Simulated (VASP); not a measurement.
# TlBr: screened Coulomb integrals of an active space by constrained RPA

TlBr, molecule in box, 2 atoms in the cell.

| Functional | Screened Coulomb integral, mean over all pairs of target states (eV) | Bare Coulomb integral, mean over all pairs (eV) | Time (s) |
|---|---|---|---|
| LDA | 5.02 | 8.29 | 19 |
| PBE | 5.04 | 8.28 | 21 |
| r2SCAN | 5.38 | 8.30 | 50 |
| PBE0 | 5.90 | 8.26 | 35 |
| HSE06 | 5.57 | 8.26 | 56 |

Limits: bands 10 and 11 have equal energies; bands 12 and 13 have equal energies, and equal levels are mixed arbitrarily, so single integrals with them aren't fixed; the molecule sits in a small periodic box, whose images bear on all the integrals, and no larger one was tried.

## Input of the first row

INCAR.step1:
```
SYSTEM = TlBr
ALGO = Normal ; EDIFF = 1E-7
ENCUT = 350 ; GGA = CA
ISMEAR = -1 ; LASPH = .True.
LCHARG = .False. ; LWAVE = .True.
NELM = 150 ; PREC = Accurate
SIGMA = 0.02
```

INCAR.step2, as INCAR.step1 but for:
```
- ALGO = Normal
- NELM = 150
+ ALGO = Exact
+ LOPTICS = .True.
+ NBANDS = 131
+ NELM = 1
```

INCAR.step3:
```
SYSTEM = TlBr
ALGO = CRPA ; ENCUT = 350
ENCUTGW = 90 ; GGA = CA
ISMEAR = -1 ; LASPH = .True.
LCHARG = .False. ; LOCALIZED_BASIS = BLOCH
LWAVE = .False. ; NBANDS = 132
NCRPA_BANDS = 10 11 12 13 ; NTARGET_STATES = 10 11 12 13
PREC = Accurate ; PRECFOCK = Fast
SIGMA = 0.02
```

KPOINTS:
```
k-points
0
Gamma
  1 1 1
```

POSCAR:
```
TlBr
1.0
    5.0000000000      0.0000000000      0.0000000000
    0.0000000000      5.0000000000      0.0000000000
    0.0000000000      0.0000000000      7.6200000000
Br Tl
1 1
Direct
    0.5000000000      0.5000000000      0.3282026900
    0.5000000000      0.5000000000      0.6717973100
```

Commands (each step's output is kept before the next begins):
```
cat potpaw_LDA.64/Br_GW/POTCAR potpaw_LDA.64/Tl_d_GW/POTCAR > POTCAR
cp INCAR.step1 INCAR
mpirun -np 4 vasp_std > vasp.out
cp INCAR.step2 INCAR
mpirun -np 4 vasp_std > vasp.out
cp INCAR.step3 INCAR
mpirun -np 4 vasp_std > vasp.out
```

Changes of the last row against the first:
```
(all steps)
- GGA = CA
+ GGA = PE
+ LHFCALC = True
+ HFSCREEN = 0.2
- cat potpaw_LDA.64/Br_GW/POTCAR potpaw_LDA.64/Tl_d_GW/POTCAR > POTCAR
+ cat potpaw_PBE.64/Br_GW/POTCAR potpaw_PBE.64/Tl_d_GW/POTCAR > POTCAR
```

VASP 6.6.1 took 19 s on 4 cores (Intel Xeon Platinum 8488C (Sapphire Rapids)), a shared host.
